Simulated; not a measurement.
Level of theory: DFT PBE, scalar-relativistic, plane waves, PAW. All cells share a 420 eV cutoff and Γ-centred k meshes spaced about 0.3 Å⁻¹ or finer (0.25 for metals, 2π included). No spin polarisation.

These are static total energies at zero pressure.

Two relaxed structures of Al3Si2N3:

A.

```
Al Si N
1.0
     3.10735    0.00000    0.00000
     0.00000    6.86864    0.00000
     0.00000    0.00000    4.70162
Al Si N
3 2 3
Direct
  0.50000 0.71174 0.47371
  0.50000 0.28826 0.47371
  0.00000 0.50000 0.96983
  0.50000 0.00000 0.75085
  0.00000 0.00000 0.12708
  0.50000 0.50000 0.73312
  0.00000 0.72245 0.23585
  0.00000 0.27755 0.23585
```

B.

```
Al Si N
1.0
     3.23656    0.00000    0.00000
    -1.61828    2.80294    0.00000
     0.00000    0.00000   11.12144
Al Si N
3 2 3
Direct
  0.33333 0.66667 0.51325
  0.33333 0.66667 0.96102
  0.66667 0.33333 0.73712
  0.33333 0.66667 0.18566
  0.66667 0.33333 0.29771
  0.66667 0.33333 0.46323
  0.66667 0.33333 0.90807
  0.33333 0.66667 0.68394
```

Question: Which would you expect to be lower, and how large is the difference?

Answer: B is lower, by 114 meV/atom. A has space group Pmm2 (No. 25), 12.5 Å³/atom and no gap on its mesh; B has space group P3m1 (No. 156), 12.6 Å³/atom and no gap. The shortest distance is 1.90 Å (Al–N) in A and 1.84 Å (Si–N) in B. A holds Si–Si chains (shortest 2.35 Å); B holds Si–Si nets (shortest 2.25 Å). In A, around Al on a site of symmetry m lie 3 N at 1.90–1.92 Å and 1 Si at 2.37 Å; Si on its first site has 2 Si at 2.35 Å and 2 Al at 2.37 Å; N on a site of symmetry mm2 has 4 Al at 1.90–1.91 Å; 3 more sites not described. In B, around Al on its first site lie 4 N at 1.90–1.95 Å; Si on its first site has 3 Si at 2.25 Å and 1 Al at 2.50 Å; N on its first site has 1 Si at 1.84 Å and 3 Al at 1.95 Å; 5 more sites not described. Both come from trial cells of a structure search.

Trial moments fell under 0.15 μB along the way in Pmm2 and P3m1; another start might hold them. With atoms moved at random, B came back. A had no clear such test and can be a saddle point.

Wall-clock times, where recorded: PBE single point (4 runs, 8 atoms), 6.3 to 11 s each on one thread; PBE cell relaxation (2 runs, 8 atoms), 45 s to 1.9 min each on one thread; PBE phonon run, 6.1 min on 3 threads. They ran on AMD EPYC 9R45 (Zen 5). Launch command of the longest: `dft run input.yaml --threads 3 --pin off --max-ram 7680MiB --backend cpu --events-out ev --progress --plain --runs-dir out`. The times give a sense of scale, and aren't a controlled comparison. The hosts were shared, and the program was a development build.
